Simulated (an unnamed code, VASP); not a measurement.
# Cross-check of TiCd (TiCd in the Bh ordering) between VASP and the unnamed code, part 2 of 2

Aim: how closely do two programs agree when they are given the same cell, functional and k mesh? The cell is generated by rule, not measured, and may not be a known phase. Of the first pair: The cell is taken from a series of runs on this material, whose earlier steps may have relaxed, scaled, displaced or heated it; both programs get it as it stands.

VASP 6.6.1 and the unnamed code.

So far: Starting point; the unnamed code: relaxation of cell and atoms, PBE, pair 1; VASP: relaxation of cell and atoms, PBE, pair 1; Differences.

## 5. VASP: relaxation of cell and atoms, PBE, pair 2

Level of this step: PBE; plane waves and PAW (Cd, Ti_sv); invented cell (VASP).

The relaxed volume is the usual yardstick between codes: in a stiff, nearly cubic crystal its relative difference is about their pressure difference at one cell divided by the bulk modulus. Its start cell is another than that of the pair before, and may be another structure of the material.

File INCAR:

```
SYSTEM = TiCd
PREC = Accurate
ENCUT = 500
EDIFF = 1E-07
NELM = 120
ISMEAR = 0
SIGMA = 0.1
LREAL = .FALSE.
ALGO = Normal
GGA = PE
NBANDS = 18
LASPH = .TRUE.
LORBIT = 11
LWAVE = .FALSE.
LCHARG = .FALSE.
ISIF = 3
IBRION = 2
NSW = 80
EDIFFG = -0.005
GGA_COMPAT = .FALSE.
NELMIN = 4
```

File POSCAR:

```
TiCd
1.0
    2.9283655403      0.0000000000      0.0000000000
   -1.4641827702      2.5360393425      0.0000000000
    0.0000000000      0.0000000000      5.1441560998
Cd Ti
1 1
Direct
    0.3333333333      0.6666666667      0.2500001011
    0.6666666666      0.3333333334      0.7500001011
```

File KPOINTS:

```
Automatic mesh
0
Gamma
12 12 6
0 0 0
```

Potentials, in the order of the species: Cd and Ti_sv (PBE family, release 64).

Run with:

```
$ mpirun -np 1 vasp_std
```

Numbers of over 12 decimals in the logs are rounded to 6 here.

The program printed:

```text
[... set-up lines as in an earlier step ...]
 entering main loop
       N       E                     dE             d eps       ncg     rms          rms(c)
DAV:   1     0.225789902652E+03    0.22579E+03   -0.12877E+04  2736   0.150E+03
DAV:   2     0.728593630396E+01   -0.21850E+03   -0.21434E+03  2788   0.413E+02
DAV:   3    -0.887022792978E+01   -0.16156E+02   -0.15976E+02  4794   0.101E+02
DAV:   4    -0.937724816436E+01   -0.50702E+00   -0.50531E+00  3062   0.144E+01
[...]
DAV:  13    -0.831799121103E+01    0.26109E-06   -0.38552E-06  3450   0.125E-02    0.310E-03
DAV:  14    -0.831799094862E+01    0.26241E-06   -0.17974E-07  2696   0.328E-03    0.499E-04
DAV:  15    -0.831799103721E+01   -0.88588E-07   -0.10247E-08  1516   0.100E-03
   1 F= -.83179910E+01 E0= -.83129870E+01  d E =-.831799E+01
[...]
N       E                     dE             d eps       ncg     rms          rms(c)
DAV:   1    -0.831820933476E+01   -0.21839E-03   -0.46007E-03  3156   0.843E-01    0.113E-01
DAV:   2    -0.831802466233E+01    0.18467E-03   -0.94228E-04  3042   0.327E-01    0.309E-02
DAV:   3    -0.831800194463E+01    0.22718E-04   -0.16777E-04  3314   0.922E-02    0.281E-02
DAV:   4    -0.831799687125E+01    0.50734E-05   -0.19651E-05  4206   0.332E-02    0.132E-02
DAV:   5    -0.831799649279E+01    0.37846E-06   -0.43929E-06  3962   0.115E-02    0.552E-03
DAV:   6    -0.831799638320E+01    0.10959E-06   -0.17900E-06  3664   0.669E-03    0.182E-03
DAV:   7    -0.831799623521E+01    0.14799E-06   -0.62356E-08  1788   0.226E-03    0.524E-04
DAV:   8    -0.831799623571E+01   -0.49704E-09   -0.91816E-09  1456   0.963E-04
   2 F= -.83179962E+01 E0= -.83129902E+01  d E =-.519850E-05
 trial-energy change:   -0.000005  1 .order   -0.000006   -0.000013    0.000001
 step:   0.8852(harm=  0.9033)  dis= 0.00000  next Energy=    -8.317996 (dE=-0.528E-05)
 reached required accuracy - stopping structural energy minimisation
```

OUTCAR, selected parts (step 5):

```text
  Total       -0.0071039     -0.0071039     -0.0001433      0.0000000      0.0000000      0.0000000
  in kB       -0.2977146     -0.2977147     -0.0060054      0.0000000      0.0000000      0.0000000
  external PRESSURE =      -0.2004783 kB  Pullay stress =       0.0000000 kB

 POSITION                                       TOTAL-FORCE (eV/Angst)
 -----------------------------------------------------------------------------------
     -0.00000      1.69084      1.28673         0.000000      0.000000     -0.000000
      1.46431      0.84542      3.86019        -0.000000     -0.000000      0.000000
 -----------------------------------------------------------------------------------
    total drift:                                0.000001      0.000001      0.000000

  FREE ENERGIE OF THE ION-ELECTRON SYSTEM (eV)
  ---------------------------------------------------
  free  energy   TOTEN  =        -8.3179962357 eV

  energy  without entropy=       -8.3079841671  energy(sigma->0) =       -8.31299020

[... 2 parts as in an earlier step ...]

[... 2 further parts left out ...]
[key lines of the parts left out:]
E-fermi :   5.3865
```

## 6. The unnamed code: relaxation of cell and atoms, PBE, pair 2

Its own start cell and the same functional, mesh and smearing now go to the unnamed code, which takes its cutoff from its data sets.

The two relaxations start from unlike cells of this crystal, so only their ends are compared.

File input.yaml:

```yaml
crystal:
  lattice:
    - [3.02804, 0.0, 0.0]
    - [-1.51402, 2.62236, 0.0]
    - [0.0, 0.0, 4.94479]
  atoms:
    - { symbol: Cd, position: [0.33333333, 0.66666667, 0.25] }
    - { symbol: Ti, position: [0.66666667, 0.33333333, 0.75] }
kpoints:
  mp_grid: { grid: [12, 12, 6] }
hamiltonian:
  xc: pbe
scf:
  occupations: { method: gaussian, width: 0.1 }
output:
  forces: true
  stress: true
  eigenvalues: true
relax:
  adjacent_minimum: "off"
  f_tol: 0.005
  max_steps: 80
  cell: { stress_tol: 0.05 }
```

Run with:

```
$ dft run input.yaml --threads 4 --pin off --max-ram 8192MiB --backend cpu --events-out ev --progress --plain --runs-dir out
```

The program printed:

```text
[...]
Crystal: 2 atoms, lattice volume = 39.265 Å³
Basis set: ecut = 420 eV, 761 PW (Γ), exchange–correlation on 48×48×72 points (8 copies of the dense FFT grid, shifted against one another)
Bands: 20, of which v1, the nominal top of the filled ones, is band 16 counted from 1 (15 counted from 0)
Symmetry: 12 space group operations
[...]
k-points: 76 of 864 (time reversal used)
[...]
k-point 75: bands = [... 12 lower, 5.8940, 13.5933, 13.7691, 13.9207, 14.3902, 15.9128, 16.1856, 18.3803]
--- Relaxed structure (4 steps of the walk, 3 accepted, 1 SCFs on fresh bases) ---
[...]
cell:  # Å, volume = 38.1164 Å³
    - [2.924739, 0.0, 0.0]
    - [-1.462369, 2.532898, 0.0]
    - [0.0, 0.0, 5.145263]
  atoms:
    - { symbol: Cd, position: [0.333333, 0.666667, 0.25] }
    - { symbol: Ti, position: [0.666667, 0.333333, 0.75] }
[key lines of the parts left out:]
SCF converged after 6 iterations
Free energy (F): -10753.867719 eV
Fermi energy:    14.337038 eV
P = ⅓ Tr σ = -0.0268 GPa (-0.268 kbar)
```

The job ended after 9 s (4 threads of Arm Neoverse V1, shared host; peak memory 0.42 GiB).

## 7. Differences

What differs besides the data sets and the points named for the pairs above, as far as they apply: the data sets hold 32 valence electrons in the unnamed code (on its default PAW (the set named soft_2) files) and 24 in VASP. Total energies have different zeros and are not compared.

The two programs side by side:

| quantity | unnamed code | VASP | difference |
| --- | --- | --- | --- |
| volume (Å³) | 38.12 | 38.23 | -0.30 % |
| edge a after relaxation, in the typed setting (Å) | 2.925 | 2.929 | -0.13 % |
| edge c after relaxation, in the typed setting (Å) | 5.145 | 5.147 | -0.03 % |

## 8. Summary of results

```
difference in volume (relaxation of cell and atoms, PBE, pair 1) : -0.30 %
difference in volume (relaxation of cell and atoms, PBE, pair 2) : -0.30 %
```

**Reading.** The difference in volume is -0.30 % (relaxation of cell and atoms, PBE, pair 1), within the 1.2 % picked in this series as the mark of a large difference, as far as the stopping tolerances let one tell. The data sets hold unlike numbers of valence electrons (32 in the unnamed code and 24 in VASP), so part of the differences may come from the potentials. How closely two codes agree says nothing of how well the functional describes the real material.

[Lines on the potential files, build, host, timing and source positions are cut from VASP's logs without a mark.]

[Logs are printed without paths, hosts, clocks, repeated set-up lines and the standing remarks that a program may print on its own settings, such as how far it seeks lower states.]

[Hosts, paths, dates, database ids (printed as entryN), source tags and the programs' standing remarks are cut or masked in the printed files.]

[VASP runs that did not converge can be left out without a line of their own.]
